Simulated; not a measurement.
Cu Kα1 powder pattern (kinematic, no thermal factors).
2θ (°) (relative intensity): 14.57 (4), 20.67 (3), 29.39 (45), 29.45 (22), 32.95 (2), 33.01 (2), 36.25 (1), 42.05 (50), 42.09 (100), 52.17 (17), 60.97 (16), 61.11 (8), 69.11 (7), 69.15 (7), 69.24 (7), 76.86 (31), 76.96 (15)

The pattern is computed from a structure relaxed with the program, DFT PBE, scalar-relativistic, plane waves, PAW. No spin polarisation. Its elements are Al, Ni, Pd.

Give the structure.

Al$_{4}$NiPd$_{3}$.
Space group P4/mmm (No. 123). a = 6.073 Å, b = 6.073 Å, c = 3.030 Å, α = 90.00°, β = 90.00°, γ = 90.00°
```json
{"atom": "Al", "site": "4j", "symmetry": "m.2m", "x": "0.2602", "y": "0.7398", "z": "0.0000"}
{"atom": "Ni", "site": "1d", "symmetry": "4/mmm", "x": "0.5000", "y": "0.5000", "z": "0.5000"}
{"atom": "Pd", "site": "2e", "symmetry": "mmm.", "x": "0.5000", "y": "0.0000", "z": "0.5000"}
{"atom": "Pd", "site": "1b", "symmetry": "4/mmm", "x": "0.0000", "y": "0.0000", "z": "0.5000"}
```

A pattern alone doesn't exclude other cells with like lines; this is the one computed.

The cell was found from a structure generator's guess, not taken from experiment.

Wall time of the runs with 8 atoms in the input, where recorded: PBE cell relaxation, 5 min; PBE single point, 5.3 min. They ran on one thread of Intel Xeon at 2.5 GHz (Skylake/Cascade Lake). The times give a sense of scale, and aren't a controlled comparison. The hosts were shared, and the program was a development build.
